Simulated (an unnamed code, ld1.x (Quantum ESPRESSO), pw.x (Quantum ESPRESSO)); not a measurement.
## Equation-of-state test of one TM potential (W)

ld1.x (Quantum ESPRESSO) 7.5 input, shortened:

```
&input
   title='W', zed=74., rel=1, dft='PBE', iswitch=3,
   config='[Xe] 4f14 5d4 6s2 6p0'
 /
 &inputp
   pseudotype=2, tm=.true., lloc=1,
   nlcc=.false.
 /
3
6S  1  0   2.00   0.00  2.85  2.85  0.0
5D  3  2   4.00   0.00  1.50  1.50  0.0
6P  2  1   0.00   0.00  4.10  4.10  0.0
 &test
   configts(1)='5d4 6s2 6p0'
 /
```

Atomic tests: cutoffs needed: 30 Ry and 50 Ry (the cutoffs (Ry, on a coarse ladder) from which the occupation-weighted sum of valence levels, in a spherical-Bessel basis at the reference potential, stays within 10 and 1 mRy of its value at 400 Ry); ghost test: no extra level below or beside the all-electron valence levels (s, d, p, f tested) (spherical-Bessel basis up to 400 Ry, 20 bohr box); configuration tests: 1 of 7 tests not solved or not reliable.

Crystal test: bcc W in pw.x 7.5, no spin, 14³ k-points, Fermi–Dirac smearing 0.01 Ry, cutoffs 60/240 Ry. The reference is all-electron LAPW (unnamed code) with the same functional, mesh and smearing; V0 and B0 come from Birch–Murnaghan fits to the pressures at five volumes. Errors are pseudo minus all-electron; Δ is the rms difference of the E(V) curves that follow from these fits, minima aligned, over ±6 % about the mean V0. Mesh and smearing are coarse, so the numbers serve the comparison and aren't converged zero-temperature values; the lattice is a test structure that the element need not adopt.

| V (Å³/atom) | P all-electron (GPa) | P pseudo (GPa) |
| --- | --- | --- |
| 15.323 | 17.51 | 57.18 |
| 15.727 | 8.35 | 44.43 |
| 16.130 | 0.30 | 33.18 |
| 16.533 | -6.79 | 23.26 |
| 16.936 | -13.02 | 14.50 |

All-electron: a0 = 3.184 Å (V0 = 16.15 Å³/atom), B0 = 300.6 GPa.

Pseudopotential: mean pressure error (GPa): +33.24. The pressure does not cross zero within the volumes sampled, so no fit is given. The largest radius (4.10 bohr) exceeds half the bond length (2.60 bohr), so the spheres overlap, which is one possible source of error among others. This is a poor potential for the solid. Atomic configuration tests: 1 of 7 tests not solved or not reliable. The logarithmic derivative shows an extra or strongly shifted pseudo pole above the reference energy (s near 1.41 Ry).

**Question.** At the middle volume, how do free energy and pressure move when the wave cutoff is lowered (ecutrho kept at four times it)?

**Answer.**

| cutoff (Ry) | shift of F (meV/atom) | shift of P (GPa) |
| --- | --- | --- |
| 27 | +155.3 | -9.05 |
| 36 | +22.8 | +0.26 |
| 48 | +13.0 | -0.23 |

The run at the middle volume (104 k-points, 7 iterations) took about 6.9 s on one core of a shared host (Neoverse-V1, 32 threads, 247 GiB, load 27).
